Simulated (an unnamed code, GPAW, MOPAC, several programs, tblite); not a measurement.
# PtSSe (Janus 1T monolayer) from semi-empirical methods to plane-wave DFT

A free-standing Janus 1T monolayer of PtSSe, relaxed with r2SCAN in the unnamed code, was computed with several methods. The sheet's in-plane cell has a = 3.620 Å, b = 3.620 Å (γ = 120.0°), and its outermost atoms lie 2.56 Å apart along the normal. Around Pt lie 3 S at 2.42 Å and 3 Se at 2.48 Å; around S lie 3 Pt at 2.42 Å; around Se lie 3 Pt at 2.48 Å. No spin polarisation. The prototype was imposed, so other structures may be more stable.

```
Pt S Se
1.0
     3.61956    0.00000    0.00000
    -1.80978    3.13463    0.00000
     0.00000    0.00000   29.87351
Pt S Se
1 1 1
Direct
  0.00000 0.00000 0.30266
  0.33333 0.66667 0.34345
  0.66667 0.33333 0.25770
```
Two periodic directions, a and b.

Gaps and times are for a single point on this cell. Times are rough, from shared hosts (Arm Neoverse V2), and each method has its own mesh and cell size. PM6 (MOPAC) and PM7 (MOPAC): levels, charges or heat of formation failed a check of plausibility, so no values are given. PM6 (MOPAC), PM7 (MOPAC), GFN1-xTB (tblite), GFN2-xTB (tblite) treat a cluster of cells at its zone centre, which samples few k points: where these miss a band edge, the gap comes out too large for that reason alone. Gaps from k meshes are read at a limited set of points (mesh, symmetry points, PBE's band edges), so each method's own least gap may be somewhat smaller. xTB and the PM methods were fitted mostly to molecules, and can miss a solid's gap by electronvolts. Minimal bases can be far off for gaps. GLLB-SC's gap includes the derivative discontinuity. d marks a direct gap, i an indirect one (no mark: not told apart), a dash a value that wasn't computed or didn't pass its checks.

```json
{"method": "GFN1-xTB (tblite)", "kind": "tight binding", "gap (eV)": "1.51", "atoms computed": "27"}
{"method": "GFN2-xTB (tblite)", "kind": "tight binding", "gap (eV)": "0.80", "atoms computed": "27"}
{"method": "light PBE (260 eV and a coarse mesh)", "kind": "light plane-wave", "gap (eV)": "1.53 i", "atoms computed": "3", "processor time": "5.8 s"}
{"method": "PM6 (MOPAC)", "kind": "semi-empirical", "gap (eV)": "–", "atoms computed": "27"}
{"method": "PM7 (MOPAC)", "kind": "semi-empirical", "gap (eV)": "–", "atoms computed": "27"}
{"method": "PBE/single zeta (GPAW)", "kind": "small basis", "gap (eV)": "1.54 i", "atoms computed": "3"}
{"method": "PBE", "kind": "semilocal", "gap (eV)": "1.55 i", "atoms computed": "3", "processor time": "19 s"}
{"method": "r2SCAN", "kind": "semilocal", "gap (eV)": "1.77 i", "atoms computed": "3", "processor time": "46 s"}
{"method": "GLLB-SC (GPAW)", "kind": "model potential", "gap (eV)": "2.34", "atoms computed": "3"}
```

Against r2SCAN (1.77 eV) and with closed or daggered gaps left aside, the nearest gap at the points sampled is that of PBE (-0.22 eV) and the farthest that of GFN2-xTB (tblite) (-0.97 eV). r2SCAN is only a yardstick of convenience: semilocal gaps usually lie below measured ones, which GLLB-SC and hybrids aim to mend.

Spin-orbit coupling is left out, which matters wherever the heavy atoms make up the band edges.
